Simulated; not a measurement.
Level of theory: DFT PBE, scalar-relativistic, plane waves, PAW. Settings: cutoff 420 eV, Γ-centred meshes spaced at most about 0.3 Å⁻¹, and about 0.25 Å⁻¹ or finer for metals (2π included), Gaussian smearing. No spin polarisation.

All energies are static (0 K, no zero-point motion).

Compare these two cells of NaS₃, each relaxed at this level.

A.

```xyz
8
Lattice="5.2049 0.0000 0.0000 0.0000 5.2049 0.0000 0.0000 0.0000 5.2049" Properties=species:S:1:pos:R:3 pbc="T T T"
Na    0.0000    0.0000    0.0000
Na    2.6025    2.6025    2.6025
S     0.0000    2.6025    1.3012
S     0.0000    2.6025    3.9037
S     1.3012    0.0000    2.6025
S     3.9037    0.0000    2.6025
S     2.6025    3.9037    0.0000
S     2.6025    1.3012    0.0000
```

B.

```xyz
4
Lattice="4.1286 0.0000 0.0000 0.0000 4.1286 0.0000 0.0000 0.0000 4.1286" Properties=species:S:1:pos:R:3 pbc="T T T"
Na    0.0000    0.0000    0.0000
S     0.0000    2.0643    2.0643
S     2.0643    0.0000    2.0643
S     2.0643    2.0643    0.0000
```

Problem. Which is lower in energy, and by how much?

Solution. B is lower, by 57 meV/atom. A has space group Pm-3n (No. 223), 17.6 Å³/atom and no gap on its mesh; B has space group Pm-3m (No. 221), 17.6 Å³/atom and no gap. Even the lower one lies +0.30 eV/atom against the reference forms of the elements (uncorrected), so neither is stable at this level. In A, Na is surrounded by 12 S at 2.91 Å; S has 2 S at 2.60 Å, 4 Na at 2.91 Å and 8 S at 3.19 Å. In B, Na is surrounded by 12 S at 2.92 Å; S has 4 Na at 2.92 Å and 8 S at 2.92 Å. Both come from invented guesses. The lowest form computed isn't among them: it has space group P6_3/mmc (No. 194), 26.4 Å³/atom and lies 103 meV/atom below the best shown.

In Pm-3m an odd number of electrons in the primitive cell allows no gap without spin; a larger cell or a magnetic state could open one. Cells relaxed within their symmetry can be saddle points. Some candidate types were left out of the draw beforehand, so a known form may be missing.
